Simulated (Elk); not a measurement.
## Band table of a virtual crystal with nuclear charges 48.10, 46.90

```
cell (Å)
  3.3077 0.0000 0.0000
  0.0000 3.3077 0.0000
  0.0000 0.0000 3.3077
atom  nuclear charge  fractional position
  1  48.10  0.0000 0.0000 0.0000
  2  46.90  0.5000 0.5000 0.5000
```

This is a prototype cell at a chosen volume, and whether it is the ground state is a separate question.

Level of theory: DFT with PBEsol, scalar-relativistic, in Elk 11.2.3 (with local patches); a Γ-centred 10×10×10 k mesh, Fermi–Dirac smearing of 0.054 eV, R·Kmax = 7.5, lmax = 8, sphere radii Z=48.10 2.40, Z=46.90 2.40 bohr, no spin polarisation. all-electron APW+lo with Dirac cores.

This run: nuclear charges 48.1 and 46.9.

Fractional nuclear charges stand for the mean of neighbouring elements (virtual-crystal approximation).

Elk's basis wasn't converged run by run.

Path points, in fractions of the reciprocal vectors: Γ (0.000, 0.000, 0.000), X (0.000, 0.500, 0.000), M (0.500, 0.500, 0.000), R (0.500, 0.500, 0.500). The distance column jumps between branches of the path. Levels in eV from the Fermi level; bands 8 to 25, counted from the lowest band of the run. The gap is zero.

```
# k(1/Å) point b8 b9 b10 b11 b12 b13 b14 b15 b16 b17 b18 b19 b20 b21 b22 b23 b24 b25
0.000 Γ -9.92 -9.92 -9.21 -9.21 -9.21 -9.11 -5.06 -5.06 -4.09 -4.09 -4.09 4.91 4.91 4.91 9.74 10.86 10.86 17.20
0.190 - -9.90 -9.87 -9.23 -9.23 -9.20 -8.95 -5.08 -5.04 -4.17 -4.17 -4.10 3.76 5.19 5.19 10.10 10.88 11.88 16.51
0.380 - -9.85 -9.74 -9.27 -9.27 -9.17 -8.47 -5.14 -4.94 -4.35 -4.35 -4.14 1.69 6.00 6.00 10.26 10.97 14.56 15.27
0.570 - -9.78 -9.59 -9.31 -9.31 -9.14 -7.70 -5.21 -4.85 -4.58 -4.58 -4.19 -0.35 7.23 7.23 10.45 11.11 14.17 14.50
0.760 - -9.73 -9.47 -9.34 -9.34 -9.11 -6.73 -5.27 -4.84 -4.74 -4.74 -4.23 -2.00 8.77 8.77 10.87 11.29 12.52 12.52
0.950 X -9.71 -9.43 -9.36 -9.36 -9.10 -6.08 -5.29 -5.00 -4.80 -4.80 -4.25 -2.72 10.32 10.32 10.81 10.81 11.39 11.53
1.140 - -9.68 -9.43 -9.39 -9.37 -9.15 -5.90 -5.37 -5.22 -4.74 -4.31 -4.25 -2.69 8.25 8.82 10.39 10.96 11.48 12.42
1.330 - -9.66 -9.61 -9.41 -9.26 -9.26 -5.70 -5.44 -5.01 -4.59 -4.25 -3.65 -2.57 5.90 6.47 10.59 11.40 11.56 12.33
1.520 - -9.80 -9.66 -9.46 -9.39 -9.07 -5.90 -5.03 -4.56 -4.41 -4.24 -2.89 -2.34 3.82 4.36 10.87 11.67 12.05 12.11
1.710 - -9.93 -9.67 -9.50 -9.48 -8.90 -5.98 -4.84 -4.27 -4.22 -4.01 -2.10 -1.94 2.17 2.67 11.14 11.78 11.91 12.74
1.900 M -9.98 -9.68 -9.52 -9.52 -8.84 -6.00 -4.78 -4.22 -4.22 -3.79 -1.65 -1.65 1.42 1.91 11.25 11.83 11.83 13.09
2.123 - -9.91 -9.67 -9.50 -9.47 -8.92 -5.99 -4.86 -4.30 -4.21 -4.03 -2.87 -1.15 1.69 3.37 10.91 11.63 12.10 12.93
2.347 - -9.74 -9.67 -9.45 -9.36 -9.15 -6.18 -5.07 -4.46 -4.44 -4.26 -4.19 -0.02 1.93 6.29 9.51 11.26 12.91 13.78
2.571 - -9.71 -9.53 -9.43 -9.37 -9.24 -7.15 -5.09 -4.75 -4.67 -4.53 -4.17 1.39 2.37 7.83 9.58 10.98 14.16 15.45
2.795 - -9.80 -9.68 -9.36 -9.29 -9.19 -8.20 -5.07 -4.94 -4.47 -4.41 -4.13 2.91 3.15 6.35 10.66 13.11 13.52 14.10
3.019 - -9.88 -9.86 -9.25 -9.24 -9.20 -8.88 -5.07 -5.03 -4.20 -4.20 -4.10 4.22 4.27 5.30 10.41 11.49 11.65 16.09
3.243 Γ -9.92 -9.92 -9.21 -9.21 -9.21 -9.11 -5.06 -5.06 -4.09 -4.09 -4.09 4.91 4.91 4.91 9.74 10.86 10.86 17.20
3.478 - -9.86 -9.86 -9.24 -9.24 -9.22 -8.85 -5.05 -5.05 -4.24 -4.14 -4.14 4.46 4.56 4.56 10.90 11.48 11.48 16.32
3.713 - -9.72 -9.72 -9.31 -9.31 -9.29 -8.11 -4.99 -4.99 -4.50 -4.28 -4.28 3.78 3.83 3.83 13.02 13.02 13.47 14.11
3.948 - -9.51 -9.51 -9.44 -9.40 -9.40 -7.10 -4.86 -4.86 -4.47 -4.47 -4.39 3.13 3.13 3.28 11.57 11.57 11.57 15.33
4.183 - -9.62 -9.53 -9.53 -9.28 -9.28 -6.29 -4.96 -4.96 -4.39 -4.39 -3.38 2.70 2.70 2.95 8.55 9.31 9.31 14.44
4.418 - -9.73 -9.62 -9.62 -9.06 -9.06 -5.89 -5.29 -5.29 -4.09 -4.09 -1.43 2.70 2.70 2.72 6.25 7.31 7.31 10.89
4.653 - -9.73 -9.69 -9.69 -8.90 -8.90 -5.74 -5.59 -5.59 -3.86 -3.86 1.01 2.61 3.20 3.20 4.87 5.59 5.59 7.40
4.888 R -9.71 -9.71 -9.71 -8.84 -8.84 -5.71 -5.71 -5.71 -3.77 -3.77 2.17 4.09 4.09 4.09 4.30 4.30 4.30 4.50
5.112 - -9.73 -9.70 -9.69 -8.92 -8.87 -5.74 -5.61 -5.59 -3.89 -3.82 1.47 1.87 3.13 4.38 4.48 4.57 6.51 6.91
5.336 - -9.76 -9.65 -9.61 -9.13 -8.96 -5.78 -5.38 -5.32 -4.18 -3.94 -0.21 -0.09 3.77 5.01 5.05 5.21 9.17 9.83
5.559 - -9.73 -9.56 -9.48 -9.36 -9.10 -5.78 -5.12 -5.12 -4.56 -4.14 -1.77 -1.55 5.00 5.92 5.93 6.45 12.00 12.87
5.783 - -9.62 -9.55 -9.47 -9.32 -9.26 -5.68 -5.34 -4.94 -4.93 -4.25 -3.09 -2.37 6.63 7.21 7.25 7.98 14.20 15.08
6.007 - -9.67 -9.44 -9.39 -9.38 -9.17 -5.84 -5.40 -5.19 -4.83 -4.25 -4.13 -2.66 8.59 8.83 9.04 9.66 13.15 13.30
6.231 X -9.71 -9.43 -9.36 -9.36 -9.10 -6.08 -5.29 -5.00 -4.80 -4.80 -4.25 -2.72 10.32 10.32 10.81 10.81 11.39 11.53
7.574 R -9.71 -9.71 -9.71 -8.84 -8.84 -5.71 -5.71 -5.71 -3.77 -3.77 2.17 4.09 4.09 4.09 4.30 4.30 4.30 4.50
7.812 - -9.75 -9.69 -9.69 -8.97 -8.84 -5.76 -5.57 -5.57 -3.94 -3.78 1.88 2.18 2.18 2.99 5.23 6.27 6.38 6.38
8.049 - -9.84 -9.61 -9.61 -9.27 -8.84 -5.87 -5.16 -5.16 -4.31 -3.78 0.41 0.41 1.58 2.30 7.28 8.63 8.63 8.77
8.287 - -9.94 -9.55 -9.54 -9.54 -8.83 -5.96 -4.64 -4.58 -4.58 -3.78 -1.01 -1.01 1.46 2.00 9.74 10.73 10.73 11.48
8.524 M -9.98 -9.68 -9.52 -9.52 -8.84 -6.00 -4.78 -4.22 -4.22 -3.79 -1.65 -1.65 1.42 1.91 11.25 11.83 11.83 13.09
```

Timing: the Elk run behind this (2 atoms in its input) needed 23 s of wall time on one thread of Arm Neoverse V2. Command: `OMP_NUM_THREADS=1 elk`. The host was shared with other jobs, which can slow a run.
